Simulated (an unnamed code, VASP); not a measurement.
**Be4Se in VASP and in the unnamed code**

File INCAR:

```
SYSTEM = Be4Se
ALGO = Normal
EDIFF = 1E-6
EDIFFG = -0.04
ENCUT = 600
GGA = PE
IBRION = 2
ISIF = 3
ISMEAR = 0
LASPH = .True.
LCHARG = .False.
LREAL = .False.
LWAVE = .False.
NELM = 100
NSW = 90
PREC = Accurate
SIGMA = 0.1
```

KPOINTS

```
k-points
0
Gamma
  4 4 4
  0 0 0
```

The input POSCAR:

```
Be4Se
1.0
    3.9797468500      0.0000000000      0.0000000000
    0.0000000000      3.9797468500      0.0000000000
    0.0000000000      0.0000000000      3.9797468500
Be Se
4 1
Direct
    0.0000000000      0.0000000000      0.0000000000
    0.5000000000      0.0000000000      0.0000000000
    0.0000000000      0.5000000000      0.0000000000
    0.0000000000      0.0000000000      0.5000000000
    0.5000000000      0.5000000000      0.5000000000
```

Input for the unnamed code:

```yaml
crystal:
  lattice:
    - [3.97974685, 0.0, 0.0]
    - [0.0, 3.97974685, 0.0]
    - [0.0, 0.0, 3.97974685]
  atoms:
    - { symbol: Be, position: [0.0, 0.0, 0.0] }
    - { symbol: Be, position: [0.5, 0.0, 0.0] }
    - { symbol: Be, position: [0.0, 0.5, 0.0] }
    - { symbol: Be, position: [0.0, 0.0, 0.5] }
    - { symbol: Se, position: [0.5, 0.5, 0.5] }
basis:
  ecutwfc: 420
kpoints:
  mp_grid: { grid: [4, 4, 4] }
hamiltonian:
  xc: pbe
scf:
  occupations: { method: gaussian, width: 0.1 }
  lower_state_search: "off"
output:
  forces: true
  stress: true
  eigenvalues: true
relax:
  adjacent_minimum: "off"
  f_tol: 0.04
  max_steps: 70
  cell: { stress_tol: 0.4 }
```

Alike in both runs: task relaxation of cell and atoms; functional PBE; k mesh 4 × 4 × 4; occupations gaussian, width 0.1 eV; no spin polarisation.

|  | VASP | unnamed code |
| --- | --- | --- |
| version | VASP 6.6.1 | unnamed code |
| potentials or method | VASP PAW PBE potentials, release 64 (Be, Se) | scalar-relativistic, plane waves, PAW |
| plane-wave cutoff (eV) | 600 | 420 |
| valence electrons in the cell | 14 | 24 |

|  | VASP | unnamed code | unnamed code less VASP |
| --- | --- | --- | --- |
| gap on the k mesh at the Fermi level, each at its own relaxed structure (eV) | none | none | - |
| relaxed volume (Å³/atom) | 12.42 | 12.40 | -0.018 |
| relaxed cell length with the largest relative difference (Å) | 3.960 | 3.958 | -0.0019 |
| energy change over the relaxation (meV/atom) | -1 | -1 | -0.1 |

A gap of «none» marks a metal or a gap that the smearing closes. The two sets of potentials don't hold the same shells in valence.

Caveats: the k mesh is coarse (spacing up to 0.39 Å⁻¹), so the values aren't converged.

Cost of the runs:

- unnamed code: 2.4 s of wall time on 1 thread of an Arm Neoverse V2, started by `dft run input.yaml --threads 1 --pin off --max-ram 2560MiB --backend cpu --events-out ev --progress --plain --runs-dir out`.

Each time is that of a single run on a shared host, so it is rough. The unnamed code's time covers its whole relaxation, of 3 steps. The unnamed code was a development build.
